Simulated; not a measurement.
An input:

```yaml
crystal:
  lattice:
    - [2.4287177543, 0.0, 0.0]
    - [0.0, 2.4287177543, 0.0]
    - [0.0, 0.0, 2.4287177543]
  atoms:
    - { symbol: V, position: [0.0, 0.0, 0.0] }
hamiltonian:
  xc: r2scan
  pseudopotentials:
    kind: paw
    paw:
      V: "pseudopotentials/V.paw"
basis:
  ecutwfc: 500
  fft_grid_basis: typed
kpoints:
  mp_grid: { grid: [21, 21, 21], shift: [0, 0, 0] }
magnetization:
  spin_polarized: false
scf:
  occupations: { method: fermi_dirac, width: 0.1 }
```

Terminal output

```
Engine: dft, x86_64-unknown-linux-gnu
Pseudopotentials: kind: paw
Pseudopotential: V, paw, valence charge 13, recommended cutoff 500 eV (meta_gga) 
Functional definition: r2SCAN
  parameter k0 = 0.174
  parameter k1 = 0.065
  parameter a1 = 4.9479
  exchange = r2scan_x(k0 = k0, k1 = k1, a1 = a1)
  correlation = r2scan_c
Crystal: 1 atoms, lattice volume = 14.326 Å³
Basis set: ecut = 500 eV, 365 PW (Γ), exchange–correlation on 72×72×72 points (64 copies of the dense FFT grid, shifted against one another)
Bands: 11, of which v1, the nominal top of the filled ones, is band 7 counted from 1 (6 counted from 0)
Symmetry: 48 space group operations
Space group: Pm-3m (ITA 221), of the structure as read, at distance tolerance 2.4e-5 Å
k-points: 286 of 9261
Non-local potential: V, projectors of the file, l = 0: 3, l = 1: 2, l = 2: 3, l = 3: 1
PAW form: soft (Blöchl's): semilocal exchange-correlation on the pseudo side does not see the compensation charge
PAW frozen core: V, regenerated for the run's functional (the file was generated under x = pbe(κ = 0.804, μ = 0.2195149727645171), c = pbe(β = 0.06672455060314922))
PAW one-centre angular grid: V, 590 points (default); XC on 160 Gauss nodes
Initial density: superposition of atomic densities (neutral atoms: chi_scale 0, normalization atom), corrected by the library's trained network
Initial wavefunctions: pseudopotential atomic-orbital guess
Functional: x = r2scan, c = r2scan; τ floored in thin density (d = 2e-4 eV/Å³)
SCF iter   1: F=—  HF=-2916.167851 eV  |F-HF|=—  |Δ(HF+E_count)|=         —  Δρ=1.20e-2  dr2=6.86e-3  dr2_τ=3.04e-2  ethr=1.77e-3  ⟨swp⟩=4.5  Hψ=16307  notcnv=0
SCF iter   2: F=—  HF=-2916.216955 eV  |F-HF|=—  |Δ(HF+E_count)|=   4.91e-2  Δρ=6.97e-3  dr2=1.71e-3  dr2_τ=2.47e-4  ethr=5.28e-5  ⟨swp⟩=2.8  Hψ=8416  notcnv=0
SCF iter   3: F=—  HF=-2916.218910 eV  |F-HF|=—  |Δ(HF+E_count)|=   1.95e-3  Δρ=3.44e-3  dr2=3.70e-4  dr2_τ=6.48e-5  ethr=1.32e-5  ⟨swp⟩=2.0  Hψ=3484  notcnv=0
SCF iter   4: F=—  HF=-2916.219544 eV  |F-HF|=—  |Δ(HF+E_count)|=   6.34e-4  Δρ=1.19e-4  dr2=8.68e-7  dr2_τ=2.62e-7  ethr=2.84e-6  ⟨swp⟩=3.0  Hψ=5091  notcnv=0
SCF iter   5: F=—  HF=-2916.219547 eV  |F-HF|=—  |Δ(HF+E_count)|=   3.16e-6  Δρ=2.78e-5  dr2=4.55e-8  dr2_τ=4.88e-9  ethr=6.67e-9  ⟨swp⟩=2.4  Hψ=4481  notcnv=0
SCF iter   6: F=-2916.219547 eV  HF=-2916.219547 eV  |F-HF|=1.63e-10  |Δ(HF+E_count)|=   6.60e-8  Δρ=2.02e-6  dr2=6.34e-10  dr2_τ=1.82e-11  ethr=3.50e-10  ⟨swp⟩=1.0  Hψ=9444  notcnv=0
SCF 1 converged in 6 iterations: F = -2916.219547 eV  dr2 = 6.34e-10
SCF converged after 6 iterations
Free energy (F): -2916.219547 eV
Harris-Foulkes:  -2916.219547 eV  (|F-HF|=1.63e-10)
Internal energy: -2916.181181 eV  (E = F + TS)
E sigma→0 (E₀):  -2916.200364 eV
Entropy (-TS):   -0.038366 eV (-38.366 meV/atom)
Fermi energy:    15.545666 eV
--- Per-component energies (eV) ---
  E_band       = -173.307529
  E_kinetic    = 337.273801
  E_local      = -990.758201  (includes V_loc(G=0)·N_el)
  E_nonlocal   = -42.643766
  E_hartree    = 450.980270
  E_xc         = -126.086991
  E_vxc        = -183.781437  (∫ρ·V_xc dr)
  E_paw        = -1123.215159  (= ΣΔE_a)
  E_vpaw       = -207.807108  (= ΣTr[D̂ρ^β])
  E_aug_tail   = 0.000179  (compensation charges beyond the density's cutoff)
  E_vtau       = 12.449352  (kinetic-family band-sum trace: ∫τ·v_τ [+ j·A + Jᵃ·Aᵃ] dr)
  E_ewald      = -1421.465533
  E_core_change = -0.265781  (= ΣΔE_core)
  E_smearing   = -0.038366  (= −TS)
  E_closure    = 0.000000  (closes the sum)
  Σ components = -2916.219547   (vs F -2916.219547, Δ=0.00e0)
```

Launched by

```sh
dft run input.yaml --threads 1 --pin off --max-ram 3584MiB --backend cpu --events-out ev --progress --plain --runs-dir out
```

On 1 thread of Intel(R) Xeon(R) Platinum 8259CL CPU @ 2.50GHz (Skylake/Cascade Lake) (shared host) this took about 8.9 s of wall time and 8.9 s of CPU time.
